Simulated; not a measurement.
**LaCuSeO (P4/nmm): the equilibrium volume**

Aim: the volume at which the pressure of LaCuSeO (P4/nmm) vanishes. The cell was built by placing the elements on the sites of a structure type; the runs don't test whether it is the stable form.

Method: DFT PBEsol, scalar-relativistic, plane waves, PAW.

2 further runs of the same task are left out: 2 set aside as unsound or not needed. Runs told in other sessions of the task aren't counted.

### Step 1. The system as given

Symmetry: P4/nmm, No. 129, tetragonal system. The conventional cell has a = 4.079 Å, b = 4.079 Å, c = 8.835 Å, α = 90.00°, β = 90.00°, γ = 90.00°. La (site symmetry 4mm) is surrounded by 4 O at 2.39 Å. Cu (site symmetry -4m2) is surrounded by 4 Se at 2.44 Å. Around O (site symmetry -4m2) lie 4 La at 2.39 Å. Se (site symmetry 4mm) is surrounded by 4 Cu at 2.44 Å.

Coordinates:

```cif
data_structure
_symmetry_space_group_name_H-M 'P 1'
_symmetry_Int_Tables_number 1
_cell_length_a 4.0788
_cell_length_b 4.0788
_cell_length_c 8.8348
_cell_angle_alpha 90.000
_cell_angle_beta 90.000
_cell_angle_gamma 90.000
_cell_volume 146.98
loop_
_atom_site_label
_atom_site_type_symbol
_atom_site_fract_x
_atom_site_fract_y
_atom_site_fract_z
_atom_site_occupancy
La1 La 0.50000 0.00000 0.14150 1
La2 La 0.00000 0.50000 0.85850 1
Cu1 Cu 0.00000 0.00000 0.50000 1
Cu2 Cu 0.50000 0.50000 0.50000 1
O1 O 0.00000 0.00000 0.00000 1
O2 O 0.50000 0.50000 0.00000 1
Se1 Se 0.50000 0.00000 0.65120 1
Se2 Se 0.00000 0.50000 0.34880 1
```

### Step 2. The first run (PBEsol, 4×4×2 mesh)

The input, input.yaml:

```yaml
crystal:
  lattice:
    - [4.07876395, 0.0, 0.0]
    - [0.0, 4.07876395, 0.0]
    - [0.0, 0.0, 8.83479478]
  atoms:
    - { symbol: La, position: [0.5, 0.0, 0.1415] }
    - { symbol: La, position: [0.0, 0.5, 0.8585] }
    - { symbol: Cu, position: [0.0, 0.0, 0.5] }
    - { symbol: Cu, position: [0.5, 0.5, 0.5] }
    - { symbol: O, position: [0.0, 0.0, 0.0] }
    - { symbol: O, position: [0.5, 0.5, 0.0] }
    - { symbol: Se, position: [0.5, 0.0, 0.6512] }
    - { symbol: Se, position: [0.0, 0.5, 0.3488] }
basis:
  ecutwfc: 420
kpoints:
  mp_grid: { grid: [4, 4, 2] }
hamiltonian:
  xc: pbesol
scf:
  occupations: { method: gaussian, width: 0.1 }
output:
  forces: true
  stress: true
  eigenvalues: true
```

On the command line:

```
$ dft run input.yaml --threads 8 --pin off --max-ram 14336MiB --backend cpu --events-out ev --progress --plain --runs-dir out
```

Log:

```text
Warning: RAYON_NUM_THREADS=8 ignored (pool sized by the plan → 8); use --threads N
Engine: dft, aarch64-unknown-linux-gnu
Pseudopotentials: kind: paw
Pseudopotential: La, paw, valence charge 11, recommended cutoff 420 eV (normal), La.paw
Pseudopotential: Cu, paw, valence charge 19, recommended cutoff 420 eV (normal), Cu.paw
Pseudopotential: O, paw, valence charge 6, recommended cutoff 420 eV (normal), O.paw
Pseudopotential: Se, paw, valence charge 16, recommended cutoff 420 eV (normal), Se.paw
Functional definition: PBEsol
  exchange = pbesol_x
  correlation = pbesol_c
Crystal: 8 atoms, lattice volume = 146.978 Å³
Basis set: ecut = 420 eV, 2901 PW (Γ), exchange–correlation on 60×60×120 points (8 copies of the dense FFT grid, shifted against one another)
Bands: 63, of which v1, the nominal top of the filled ones, is band 52 counted from 1 (51 counted from 0)
Symmetry: 16 space group operations
Space group: P4/nmm (ITA 129), of the structure as read, at distance tolerance 5.3e-5 Å
k-points: 12 of 32
Non-local potential: La, projectors of the file, l = 0: 3, l = 1: 2, l = 2: 2, l = 3: 3
Non-local potential: Cu, projectors of the file, l = 0: 3, l = 1: 2, l = 2: 3, l = 3: 1
Non-local potential: O, projectors of the file, l = 0: 2, l = 1: 2, l = 2: 1
Non-local potential: Se, projectors of the file, l = 0: 2, l = 1: 2, l = 2: 3, l = 3: 1
PAW form: soft (Blöchl's): semilocal exchange-correlation on the pseudo side does not see the compensation charge
PAW frozen core: La, regenerated for the run's functional, and the local potential with it (the file was generated under x = pbe(κ = 0.804, μ = 0.2195149727645171), c = pbe(β = 0.06672455060314922))
PAW frozen core: Cu, regenerated for the run's functional, and the local potential with it (the file was generated under x = pbe(κ = 0.804, μ = 0.2195149727645171), c = pbe(β = 0.06672455060314922))
PAW frozen core: O, regenerated for the run's functional, and the local potential with it (the file was generated under x = pbe(κ = 0.804, μ = 0.2195149727645171), c = pbe(β = 0.06672455060314922))
PAW frozen core: Se, regenerated for the run's functional, and the local potential with it (the file was generated under x = pbe(κ = 0.804, μ = 0.2195149727645171), c = pbe(β = 0.06672455060314922))
PAW one-centre angular grid: La, 590 points (default); XC on 64 Gauss nodes
PAW one-centre angular grid: Cu, 590 points (default); XC on 64 Gauss nodes
PAW one-centre angular grid: O, 110 points (default); XC on 64 Gauss nodes
PAW one-centre angular grid: Se, 590 points (default); XC on 64 Gauss nodes
Initial density: superposition of atomic densities (neutral atoms: chi_scale 0, normalization atom), corrected by the library's trained network
Initial wavefunctions: pseudopotential atomic-orbital guess
Functional: x = pbesol(κ = 0.804, μ = 0.12345679012345678), c = pbesol(β = 0.046)
SCF iter   1: F=—  HF=-37481.184166 eV  |F-HF|=—  |Δ(HF+E_count)|=         —  Δρ=1.29e-2  dr2=1.93e-1  ethr=1.77e-3  ⟨swp⟩=5.8  Hψ=2640  notcnv=0
preconditioner: auto → Resta (q_TF=auto, 2.575 Å⁻¹)  ε∞=7.8  [insulator: Δε(μ)=1.085 eV  Ē_g=9.420 eV  σ=0.100 eV  W_gap=1.00  n_scr=38 (ndim 8)  ℏωp=24.5 eV  f_vac=0.003  D(μ)=0.00/eV (n_scr^D=0)  ε∞_Penn≈7.8]
SCF iter   2: F=—  HF=-37481.158728 eV  |F-HF|=—  |Δ(HF+E_count)|=   2.54e-2  Δρ=7.68e-3  dr2=5.78e-2  ethr=1.85e-4  ⟨swp⟩=2.9  Hψ=1376  notcnv=0  defer=72
SCF iter   3: F=—  HF=-37481.145177 eV  |F-HF|=—  |Δ(HF+E_count)|=   1.36e-2  Δρ=2.98e-3  dr2=9.17e-3  ethr=5.56e-5  ⟨swp⟩=2.0  Hψ=1357  notcnv=0  defer=72
SCF iter   4: F=—  HF=-37481.144059 eV  |F-HF|=—  |Δ(HF+E_count)|=   1.12e-3  Δρ=1.04e-3  dr2=1.59e-3  ethr=8.82e-6  ⟨swp⟩=2.0  Hψ=854  notcnv=0  defer=36
automatic band count: iteration 4 solves 60 bands in place of 63: the levels show a gap, and the empty bands left out lie too high to hold charge; the band table lists the bands solved (type scf.n_extra_bands for more)
SCF iter   5: F=—  HF=-37481.143990 eV  |F-HF|=—  |Δ(HF+E_count)|=   6.89e-5  Δρ=2.88e-4  dr2=1.09e-4  ethr=1.53e-6  ⟨swp⟩=2.0  Hψ=1022  notcnv=0  defer=36
SCF iter   6: F=—  HF=-37481.144018 eV  |F-HF|=—  |Δ(HF+E_count)|=   2.76e-5  Δρ=1.19e-4  dr2=1.48e-5  ethr=1.05e-7  ⟨swp⟩=2.0  Hψ=1219  notcnv=0  defer=36
SCF iter   7: F=—  HF=-37481.143944 eV  |F-HF|=—  |Δ(HF+E_count)|=   7.39e-5  Δρ=4.32e-5  dr2=2.23e-6  ethr=1.42e-8  ⟨swp⟩=2.0  Hψ=1256  notcnv=0  defer=14
SCF iter   8: F=—  HF=-37481.143945 eV  |F-HF|=—  |Δ(HF+E_count)|=   4.08e-7  Δρ=2.07e-5  dr2=5.88e-7  ethr=2.14e-9  ⟨swp⟩=2.5  Hψ=904  notcnv=0  defer=14
SCF iter   9: F=-37481.143945 eV  HF=-37481.143945 eV  |F-HF|=4.37e-11  |Δ(HF+E_count)|=   3.35e-8  Δρ=2.59e-6  dr2=9.87e-9  ethr=9.62e-11  ⟨swp⟩=9.2  Hψ=3456  notcnv=0
SCF 1 converged in 9 iterations: F = -37481.143945 eV  dr2 = 9.87e-9
SCF converged after 9 iterations
Free energy (F): -37481.143945 eV
Harris-Foulkes:  -37481.143945 eV  (|F-HF|=4.37e-11)
Internal energy: -37481.143945 eV  (E = F + TS)
E sigma→0 (E₀):  -37481.143945 eV
Fermi energy:    12.546457 eV
--- Per-component energies (eV) ---
  E_band       = -1580.511318
  E_kinetic    = 1573.754817
  E_local      = -20316.800732  (includes V_loc(G=0)·N_el)
  E_nonlocal   = -90.063676
  E_hartree    = 9429.121454
  E_xc         = -807.510458
  E_vxc        = -909.103400  (∫ρ·V_xc dr)
  E_paw        = -17968.453063  (= ΣΔE_a)
  E_vpaw       = -696.533888  (= ΣTr[D̂ρ^β])
  E_aug_tail   = 0.004224  (compensation charges beyond the density's cutoff)
  E_ewald      = -9304.035411
  E_core_change = 2.838900  (= ΣΔE_core)
  E_smearing   = -0.000000  (= −TS)
  E_closure    = 0.000000  (closes the sum)
  Σ components = -37481.143945   (vs F -37481.143945, Δ=0.00e0)
--- Forces (eV/Å), atoms counted from 1 ---
  atom   1  La     0.00000000     0.00000000    -0.23942718
  atom   2  La     0.00000000     0.00000000     0.23942718
  atom   3  Cu     0.00000000     0.00000000    -0.00000000
  atom   4  Cu     0.00000000     0.00000000     0.00000000
  atom   5  O      0.00000000     0.00000000     0.00000000
  atom   6  O     -0.00000000     0.00000000     0.00000000
  atom   7  Se    -0.00000000     0.00000000     1.14681834
  atom   8  Se    -0.00000000     0.00000000    -1.14681834
  max |Σ_I F_I| component: 1.29e-26 eV/Å
--- Stress (GPa, compression-positive) ---
       -3.055597       0.000000       0.000000
        0.000000      -3.055597       0.000000
        0.000000       0.000000      -2.951491
  P = ⅓ Tr σ = -3.0209 GPa (-30.209 kbar)
--- Band table (eV; the first three rows and the last of 12) ---
  k-point 0: bands = ["-99.9270", "-99.9254", "-57.4869", "-57.4846", "-57.4816", "-57.4816", "-57.4692", "-57.4692", "-35.9315", "-35.9313", "-35.9278", "-35.9276", "-35.9213", "-35.9213", "-35.9210", "-35.9210", "-35.9126", "-35.9125", "-20.3776", "-20.1889", "-7.3278", "-5.9456", "-4.1937", "-4.1937", "-3.9276", "-3.7600", "-3.7600", "-2.8725", "-1.7661", "-1.2581", "6.5213", "6.6431", "7.3220", "7.4177", "7.4177", "7.6110", "7.6110", "7.9147", "8.1522", "8.1522", "8.7040", "8.9606", "8.9606", "9.5032", "9.7384", "9.8537", "10.1126", "10.1126", "10.2568", "11.6237", "11.9482", "11.9482", "13.1390", "13.3222", "13.5151", "13.7798", "14.3231", "14.5109", "14.5109", "14.5679"]
  k-point 1: bands = ["-99.9270", "-99.9254", "-57.4868", "-57.4846", "-57.4816", "-57.4816", "-57.4692", "-57.4692", "-35.9315", "-35.9313", "-35.9278", "-35.9276", "-35.9213", "-35.9213", "-35.9210", "-35.9210", "-35.9126", "-35.9125", "-20.3775", "-20.1889", "-7.3263", "-5.9456", "-4.1936", "-4.1936", "-3.9868", "-3.7601", "-3.7601", "-2.6602", "-2.0206", "-1.1564", "6.0389", "7.3115", "7.3402", "7.3402", "7.3548", "7.7724", "7.8813", "7.8813", "7.9201", "7.9201", "8.7040", "9.0015", "9.0015", "9.5400", "9.8274", "9.8533", "10.1426", "10.1426", "10.2568", "11.1486", "11.8712", "11.8712", "13.2823", "13.5410", "13.6180", "13.8733", "14.3224", "14.5731", "14.5731", "14.6012"]
  k-point 2: bands = ["-99.9267", "-99.9256", "-57.4865", "-57.4849", "-57.4799", "-57.4798", "-57.4710", "-57.4710", "-35.9314", "-35.9312", "-35.9278", "-35.9277", "-35.9213", "-35.9212", "-35.9211", "-35.9211", "-35.9126", "-35.9125", "-20.3287", "-20.1943", "-7.3867", "-6.6582", "-4.1080", "-4.0467", "-3.9181", "-3.7988", "-3.5247", "-2.4297", "-1.8131", "-1.2505", "6.4803", "6.7032", "7.4680", "7.5131", "7.5735", "7.5982", "7.6222", "7.7302", "7.9780", "8.1558", "8.5706", "8.8978", "9.0200", "9.4488", "9.6715", "9.6804", "9.7077", "9.7709", "10.6593", "11.1036", "11.3441", "11.7241", "13.6260", "13.7200", "14.1925", "14.3493", "14.4122", "14.4541", "14.4640", "14.5142"]
  k-point 11: bands = ["-99.9262", "-99.9262", "-57.4857", "-57.4857", "-57.4829", "-57.4829", "-57.4681", "-57.4681", "-35.9310", "-35.9310", "-35.9278", "-35.9278", "-35.9215", "-35.9215", "-35.9211", "-35.9211", "-35.9125", "-35.9125", "-20.1954", "-20.1954", "-7.6384", "-7.6384", "-4.1657", "-4.1657", "-4.1326", "-4.1326", "-2.1197", "-2.1197", "-1.3004", "-1.3004", "5.8313", "5.8313", "7.0905", "7.0905", "7.7217", "7.7217", "8.7153", "8.7153", "8.7469", "8.7469", "8.9583", "8.9583", "9.1066", "9.1066", "9.1583", "9.1583", "9.6871", "9.6871", "9.7852", "9.7852", "10.3982", "10.3982", "14.1496", "14.1496", "14.3279", "14.3279", "14.5290", "14.5290", "14.6209", "14.6209"]
```

Run time: 1.6 s. Hardware: 8 threads of Arm Neoverse V2, shared host; peak memory 0.79 GiB.

Result: volume 18.372 Å³/atom, pressure -3.02 GPa, gap on the mesh 1.19 eV.

### Step 3. Full relaxation (PBEsol, 6×6×2 mesh)

input.yaml: that of step 2 with these lines changed.

```diff
@@ -17,3 +17,3 @@
 kpoints:
-  mp_grid: { grid: [4, 4, 2] }
+  mp_grid: { grid: [6, 6, 2] }
 hamiltonian:
@@ -26 +26,6 @@
   eigenvalues: true
+relax:
+  adjacent_minimum: "off"
+  f_tol: 0.05
+  max_steps: 80
+  cell: { stress_tol: 0.5 }
```

On the command line:

```
$ dft run input.yaml --threads 8 --pin off --max-ram 14336MiB --backend cpu --events-out ev --progress --plain --runs-dir out
```

Log:

```text
Warning: RAYON_NUM_THREADS=8 ignored (pool sized by the plan → 8); use --threads N
[... 9 set-up lines as earlier in the session ...]
Crystal: 8 atoms, lattice volume = 146.978 Å³
Basis set: ecut = 420 eV, 2901 PW (Γ), exchange–correlation on 60×60×120 points (8 copies of the dense FFT grid, shifted against one another)
Bands: 63, of which v1, the nominal top of the filled ones, is band 52 counted from 1 (51 counted from 0)
[... 2 set-up lines as earlier in the session ...]
k-points: 20 of 72
[... 16 set-up lines as earlier in the session ...]
SCF iter   1: F=—  HF=-37481.233453 eV  |F-HF|=—  |Δ(HF+E_count)|=         —  Δρ=1.30e-2  dr2=1.97e-1  ethr=1.77e-3  ⟨swp⟩=6.0  Hψ=4418  notcnv=0
preconditioner: auto → Resta (q_TF=auto, 2.575 Å⁻¹)  ε∞=7.8  [insulator: Δε(μ)=1.085 eV  Ē_g=9.426 eV  σ=0.100 eV  W_gap=1.00  n_scr=38 (ndim 8)  ℏωp=24.5 eV  f_vac=0.003  D(μ)=0.00/eV (n_scr^D=0)  ε∞_Penn≈7.8]
SCF iter   2: F=—  HF=-37481.206458 eV  |F-HF|=—  |Δ(HF+E_count)|=   2.70e-2  Δρ=7.59e-3  dr2=5.80e-2  ethr=1.89e-4  ⟨swp⟩=2.8  Hψ=2283  notcnv=0  defer=121
SCF iter   3: F=—  HF=-37481.193075 eV  |F-HF|=—  |Δ(HF+E_count)|=   1.34e-2  Δρ=3.14e-3  dr2=1.05e-2  ethr=5.58e-5  ⟨swp⟩=2.0  Hψ=2265  notcnv=0  defer=121
SCF iter   4: F=—  HF=-37481.191734 eV  |F-HF|=—  |Δ(HF+E_count)|=   1.34e-3  Δρ=1.08e-3  dr2=1.90e-3  ethr=1.01e-5  ⟨swp⟩=2.0  Hψ=1431  notcnv=0  defer=121
SCF iter   5: F=—  HF=-37481.191588 eV  |F-HF|=—  |Δ(HF+E_count)|=   1.46e-4  Δρ=3.09e-4  dr2=1.30e-4  ethr=1.83e-6  ⟨swp⟩=2.0  Hψ=1666  notcnv=0  defer=121
SCF iter   6: F=—  HF=-37481.191619 eV  |F-HF|=—  |Δ(HF+E_count)|=   3.12e-5  Δρ=1.25e-4  dr2=1.62e-5  ethr=1.25e-7  ⟨swp⟩=2.0  Hψ=2030  notcnv=0  defer=121
SCF iter   7: F=—  HF=-37481.191549 eV  |F-HF|=—  |Δ(HF+E_count)|=   6.98e-5  Δρ=3.89e-5  dr2=1.79e-6  ethr=1.56e-8  ⟨swp⟩=2.0  Hψ=2166  notcnv=0  defer=36
SCF iter   8: F=—  HF=-37481.191550 eV  |F-HF|=—  |Δ(HF+E_count)|=   4.93e-7  Δρ=2.10e-5  dr2=5.79e-7  ethr=1.72e-9  ⟨swp⟩=2.2  Hψ=1571  notcnv=0  defer=36
SCF iter   9: F=-37481.191550 eV  HF=-37481.191550 eV  |F-HF|=2.47e-10  |Δ(HF+E_count)|=   3.13e-8  Δρ=1.83e-6  dr2=5.62e-9  ethr=9.62e-11  ⟨swp⟩=9.7  Hψ=6243  notcnv=0
SCF 1 converged in 9 iterations: F = -37481.191550 eV  dr2 = 5.62e-9
relax step   1: F+E_penalty+E_count = -37481.19154961 eV  Δ(F+E_penalty+E_count) = +0.000e0 eV  max|allowed force component| = 1.096e0 eV/Å  Δτ_max = 0.0000 Å  P = -3.067 GPa  Ω = 146.978 Å³  (9 SCF iters, dr2 threshold 1.00e-7 eV, accepted)
[... 16 lines left out ...]
relax step   2: F+E_penalty+E_count = -37481.36318099 eV  Δ(F+E_penalty+E_count) = -1.716e-1 eV  max|allowed force component| = 1.352e-1 eV/Å  Δτ_max = 0.1871 Å  P = +4.237 GPa  Ω = 132.882 Å³  energy of the carried Pulay correction = +1.791e-2 eV  (9 SCF iters, dr2 threshold 8.00e-7 eV, accepted)
[... 14 lines left out ...]
relax step   3: F+E_penalty+E_count = -37481.43837339 eV  Δ(F+E_penalty+E_count) = -7.519e-2 eV  max|allowed force component| = 2.600e-1 eV/Å  Δτ_max = 0.0601 Å  P = +0.548 GPa  Ω = 139.051 Å³  energy of the carried Pulay correction = +9.853e-3 eV  (9 SCF iters, dr2 threshold 8.00e-7 eV, accepted)
[... 10 lines left out ...]
relax step   4: F+E_penalty+E_count = -37481.44339523 eV  Δ(F+E_penalty+E_count) = -5.022e-3 eV  max|allowed force component| = 1.438e-1 eV/Å  Δτ_max = 0.0124 Å  P = +0.396 GPa  Ω = 138.945 Å³  energy of the carried Pulay correction = +9.989e-3 eV  (6 SCF iters, dr2 threshold 8.00e-7 eV, accepted)
[... 10 lines left out ...]
relax step   5: F+E_penalty+E_count = -37481.44592565 eV  Δ(F+E_penalty+E_count) = -2.530e-3 eV  max|allowed force component| = 7.415e-3 eV/Å  Δτ_max = 0.0151 Å  P = +0.014 GPa  Ω = 139.381 Å³  energy of the carried Pulay correction = +9.432e-3 eV  (6 SCF iters, dr2 threshold 8.00e-7 eV, accepted)
[... 12 lines left out ...]
relax step   6: F+E_penalty+E_count = -37481.43839722 eV  Δ(F+E_penalty+E_count) = +7.528e-3 eV  max|allowed force component| = 7.070e-3 eV/Å  Δτ_max = 0.0000 Å  P = -0.064 GPa  Ω = 139.381 Å³  stress off target by 1.01e-1 GPa  SCF on the basis re-selected at this cell (its energy is not comparable with the rows above)  (7 SCF iters)
basis re-selected at this cell: Δ(F+E_penalty+E_count) = +7.528e-3 eV, ΔP = -0.078 GPa vs the last step (what re-selecting the basis moved, of the pressure what is left beyond the Pulay correction that the steps carried, after the strain that the cell walked since its last selection, with what the two solves' SCF thresholds leave and, on support functions, any second-order correction that the steps lacked; it is no measure of the basis error at this ecutwfc). The dense FFT grid was sized anew with the basis: this SCF ran on 27×27×60 points, the steps before it on 30×30×60, so part of this shift can come from that change (see relax.cell in the input reference). This SCF's stress stands 1.01e-1 GPa from its target on what of the cell is left free (relax.cell.stress_tol is 5.00e-1 GPa) and its largest allowed force component is 7.07e-3 eV/Å (relax.f_tol is 5.00e-2 eV/Å): within both
SCF converged after 7 iterations
Free energy (F): -37481.438397 eV
Harris-Foulkes:  -37481.438397 eV  (|F-HF|=7.28e-11)
Internal energy: -37481.438397 eV  (E = F + TS)
E sigma→0 (E₀):  -37481.438397 eV
Fermi energy:    13.243643 eV
--- Per-component energies (eV) ---
  E_band       = -1501.689057
  E_kinetic    = 1579.286551
  E_local      = -19094.753759  (includes V_loc(G=0)·N_el)
  E_nonlocal   = -89.765515
  E_hartree    = 8856.334981
  E_xc         = -809.503770
  E_vxc        = -911.738016  (∫ρ·V_xc dr)
  E_paw        = -17969.047967  (= ΣΔE_a)
  E_vpaw       = -697.392074  (= ΣTr[D̂ρ^β])
  E_aug_tail   = 0.004103  (compensation charges beyond the density's cutoff)
  E_ewald      = -9956.831923
  E_core_change = 2.838900  (= ΣΔE_core)
  E_smearing   = -0.000000  (= −TS)
  E_closure    = -0.000000  (closes the sum)
  Σ components = -37481.438397   (vs F -37481.438397, Δ=0.00e0)
--- Forces (eV/Å), atoms counted from 1 ---
  atom   1  La     0.00000000     0.00000000     0.00702072
  atom   2  La     0.00000000     0.00000000    -0.00702072
  atom   3  Cu     0.00000000     0.00000000     0.00000000
  atom   4  Cu     0.00000000     0.00000000     0.00000000
  atom   5  O      0.00000000     0.00000000    -0.00000000
  atom   6  O      0.00000000     0.00000000     0.00000000
  atom   7  Se     0.00000000     0.00000000    -0.00706987
  atom   8  Se     0.00000000     0.00000000     0.00706987
  max |Σ_I F_I| component: 2.02e-27 eV/Å
--- Stress (GPa, compression-positive) ---
       -0.100608       0.000000       0.000000
        0.000000      -0.100608       0.000000
        0.000000       0.000000       0.009342
  P = ⅓ Tr σ = -0.0640 GPa (-0.640 kbar)
--- Band table (eV; the first three rows and the last of 20) ---
  k-point 0: bands = ["-99.2228", "-99.2208", "-56.7862", "-56.7834", "-56.7751", "-56.7751", "-56.7602", "-56.7602", "-35.2749", "-35.2749", "-35.2748", "-35.2748", "-35.2730", "-35.2728", "-35.2715", "-35.2714", "-35.2703", "-35.2702", "-19.3133", "-19.0762", "-6.5981", "-5.2008", "-3.2042", "-3.2042", "-2.9432", "-2.6898", "-2.6898", "-2.0438", "-0.6557", "-0.5494", "6.9972", "7.2537", "8.0106", "8.1930", "8.1930", "8.3328", "8.3328", "8.7926", "9.1073", "9.1073", "9.4177", "9.7785", "9.7785", "10.1841", "10.3033", "10.6434", "10.8460", "10.8460", "11.0228", "11.9815", "12.5336", "12.5336", "13.9488", "14.1903", "14.5890", "14.6386", "15.4224", "15.6114", "15.6114", "15.7058", "15.7058", "15.7282", "15.7679"]
[... 3 lines left out ...]
--- Relaxed structure (5 steps of the walk, 5 accepted, 1 SCFs on fresh bases) ---
  F+E_penalty+E_count = -37481.43839722 eV   max|allowed force component| = 7.070e-3 eV/Å   (the final SCF, on the basis selected at the relaxed cell)
  cell:  # Å, volume = 139.3806 Å³
    - [4.018926277482585, 1.804816010709337e-33, 0.0]
    - [1.804816010709337e-33, 4.018926277482585, 0.0]
    - [0.0, 0.0, 8.629432398966658]
  atoms:
    - { symbol: La, position: [0.5, 1.4755771969128376e-35, 0.1426708203603297] }
    - { symbol: La, position: [8.853463181476995e-35, 0.5, 0.8573291796396704] }
    - { symbol: Cu, position: [1.003392493900726e-34, -3.246269833208231e-35, 0.5] }
    - { symbol: Cu, position: [0.5, 0.5, 0.5] }
    - { symbol: O, position: [8.853463181476994e-35, -6.787655105799029e-35, 0.0] }
    - { symbol: O, position: [0.5, 0.5, 0.0] }
    - { symbol: Se, position: [0.5, 1.4755771969128376e-35, 0.6686951226555387] }
    - { symbol: Se, position: [-1.8297157241719118e-34, 0.5, 0.33130487734446135] }
```

Wall time 15 s (8 threads of Arm Neoverse V2, shared host); peak memory 0.86 GiB.

How the relaxation went:

| step | energy from step 1 (meV/atom) | largest force component (eV/Å) | pressure (GPa) | volume (Å³/atom) |
| --- | --- | --- | --- | --- |
| 1 | 0.0 | 1.096 | -3.07 | 18.372 |
| 2 | -21.5 | 0.135 | 4.24 | 16.610 |
| 3 | -30.9 | 0.260 | 0.55 | 17.381 |
| 4 | -31.5 | 0.144 | 0.40 | 17.368 |
| 5 | -31.8 | 0.007 | 0.01 | 17.423 |
| 6 | -30.9 | 0.007 | -0.06 | 17.423 |

Step 1 is the start. Step 6 repeats the geometry before it on a plane-wave basis chosen anew for the final cell, which shifts the energy by +0.9 meV/atom. The run keeps the 16 symmetry operations that it found, so it can't reach a distortion that breaks them.

This gives: volume 17.423 Å³/atom, pressure -0.06 GPa, mesh gap 1.42 eV.

(Part 1 of 2 ends here.)
